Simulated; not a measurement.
# Sr3ZnPtO6 — ⁸⁷Sr nuclear quadrupole resonance

Cell: a diffraction structure from the COD, relaxed with PBE at fixed cell and then changed (all 2 Mg of one site replaced by Zn, ions relaxed).

Space group R-3c:H (No. 167); a = 9.6432, c = 11.1112 Å, γ = 120.00°.

| site | Wyckoff | site symmetry | x | y | z |
| --- | --- | --- | --- | --- | --- |
| Sr | 18e | .2 | 0.0317 | 0.3333 | 0.5833 |
| Zn | 6a | 32 | 0.0000 | 0.0000 | 0.2500 |
| Pt | 6b | -3. | 0.0000 | 0.0000 | 0.0000 |
| O | 36f | 1 | 0.8414 | 0.3548 | 0.4473 |

One atom of each set is listed; the run and its k-mesh use a cell of 22 atoms with edges of 6.69, 6.69, 6.69 Å.

Method: Kohn–Sham DFT, PBE, plane waves and PAW, scalar-relativistic, 420 eV cutoff, Γ-centred 3×3×3 k-points, Fermi–Dirac smearing 0.02 eV.

⁸⁷Sr: I = 9/2, Q = 305.0 mb (year-2017 value). Static lattice, zero field.

(1) The simulated lines lie at 1.74, 2.14, 3.36, 3.88, 4.52 MHz. What are |C_Q|, η and |V_zz| at Sr?

## Answers

(1) For I = 9/2 and η = 0 the lines are |C_Q|/24 times 1, 2, 3 and 4; η shifts the lowest up most. At large η the states mix, and weaker lines appear at sums of the main ones; lines under 5 % of the strongest are left out. Here |C_Q| = 27.3 MHz, η = 0.28 and |V_zz| = 3.70 × 10²¹ V/m². The calculation gives V_zz positive; the lines don't show the sign. The site has 8 O at 2.46–2.73 Å.

At this cell the principal stresses reach 6 GPa in size with PBE, which can matter for small gradients. Without spin–orbit coupling (the program notes it for Sr) the gradients can shift by some per cent, and by up to a factor of two, as the program warns.

Cost: the run behind this (22 atoms in its input) needed 51 s on one thread of Arm Neoverse V1. Launch command: `dft run input.yaml --threads 1 --pin off --max-ram 3072MiB --backend cpu --events-out ev --progress --plain --runs-dir out`. The host was shared, so the time is rough. The program was a development build.
